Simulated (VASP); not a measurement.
The system is VN.

```
V N
1.0
     0.00000    2.04000    2.04000
     2.04000    0.00000    2.04000
     2.04000    2.04000    0.00000
V N
1 1
Direct
  0.00000 0.00000 0.00000
  0.50000 0.50000 0.50000
```

The cell was built by a generator and needn't be a form met in nature.

- Program: VASP 6.6.1
- Task: relaxation of cell and atoms
- Functional: LDA
- Potentials or basis: VASP PAW LDA potentials, release 64 (V_sv, N)
- Cutoff: 600 eV
- k mesh: 18 × 18 × 18
- Occupations: methfessel-paxton, width 0.1 eV
- Spin: no spin polarisation

At the start: pressure -8.6 GPa; volume 8.49 Å³/atom.

Q: How do energy, volume and symmetry change on relaxing?

A: Over 3 steps the energy falls by 5.7 meV/atom and the volume is 8.28 Å³/atom (-2.4 %); space group Fm-3m (No. 225, to 0.05 Å).

The path:
```
step  energy change (eV)  largest force (eV/Å)  pressure (GPa)  volume (Å³)
   1              0.0000                0.0000           -8.61        16.98
   2              0.0229                0.0000           16.84        15.88
   3             -0.0114                0.0000           -0.09        16.57
```

Final structure:
```
CELL_PARAMETERS angstrom
0.00000 2.02338 2.02338
2.02338 0.00000 2.02338
2.02338 2.02338 0.00000
ATOMIC_POSITIONS crystal
V 0.00000 0.00000 0.00000
N 0.50000 0.50000 0.50000
```

Caveat: the run has no spin polarisation.

The LDA cell relaxation behind this (2 atoms in its input) took 49 s of wall time on one MPI rank of Intel Xeon Platinum 8488C (Sapphire Rapids). The command was `mpirun -np 1 vasp_std > vasp.out`. The host was shared, so the time is rough.
